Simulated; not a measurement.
ZrP, relaxed from a wurtzite start to space group P6_3/mmc (read at 0.02 Å)

Method: PBE, scalar-relativistic; no spin polarisation; PAW, 420 eV, Γ-centred 10×10×8 mesh, 0.05 eV Gaussian smearing; PAW files: the program's generated set soft_2.

Space group P6_3/mmc (No. 194). a = 4.468 Å, b = 4.468 Å, c = 5.206 Å, α = 90.00°, β = 90.00°, γ = 120.00°
| atom | site | symmetry | x | y | z |
| --- | --- | --- | --- | --- | --- |
| Zr | 2c | -6m2 | 0.6667 | 0.3333 | 0.7500 |
| P | 2d | -6m2 | 0.6667 | 0.3333 | 0.2500 |

This is a trial structure; measured cells of the compound in the Crystallography Open Database are in space group Fm-3m (rock salt).

The cell above was scaled in volume, and shape and atoms were relaxed at each volume within its symmetry. Energies are counted from the cell above.

```
V (Å³/atom)  ΔE (meV/atom)  P from the stress (GPa)
     21.266          24.16                     6.56
     21.604          12.44                     4.58
     22.054           3.00                     2.17
     22.504           0.00                     0.00
     22.954           2.84                    -1.97
     23.404          10.94                    -3.75
     24.079          31.85                    -6.10
     24.754          61.95                    -8.11
```

Do the energies and the pressures agree? Compare −ΔE/ΔV between neighbouring points (1 meV/Å³ = 0.1602 GPa) with the mean of their pressures.

| interval (Å³/atom) | −ΔE/ΔV (GPa) | mean P (GPa) |
| --- | --- | --- |
| 21.27 to 21.60 | 5.6 | 5.6 |
| 21.60 to 22.05 | 3.4 | 3.4 |
| 22.05 to 22.50 | 1.1 | 1.1 |
| 22.50 to 22.95 | -1.0 | -1.0 |
| 22.95 to 23.40 | -2.9 | -2.9 |
| 23.40 to 24.08 | -5.0 | -4.9 |
| 24.08 to 24.75 | -7.1 | -7.1 |
They differ by 0.04 GPa at most.

What do the two routes give for V0, B0 and B0′?

A third-order Birch–Murnaghan fit of the energies: V0 = 22.50 Å³/atom, B0 = 104 GPa, B0′ = 4.1. A polynomial of P in ln V, with B = −dP/d ln V at P = 0: V0 = 22.50 Å³/atom, B0 = 103 GPa, B0′ = 4.1.

B0·V0 = 103.6 GPa × 22.50 Å³ = 14.55 eV/atom sets the scale: near the minimum ΔE ≈ ½ B0 V0 x², with x = V/V0 − 1, and a pressure of 1.0 GPa squeezes the volume by about 1 %. At the ends of the curve: x = −5.5 % predicts 22.0 meV/atom and the run gives 24.2; x = +10.0 % predicts 72.9 meV/atom and the run gives 62.0. Compression costs more and expansion less than the parabola says, since the crystal stiffens as it shrinks; B0′ measures that. The run is a metal.

Wall times with 4 atoms in the input, where recorded: PBE fixed-volume relaxation (7 runs), 12 to 17 s each; PBE single point, 35 s. They ran on 2 threads of Arm Neoverse V2. Launch command: `dft run input.yaml --threads 2 --pin off --max-ram 2662MiB --backend cpu --events-out ev --progress --plain --runs-dir out`. Each time covers all that its run computed. The hosts were shared, so the times are rough. The program was a development build.
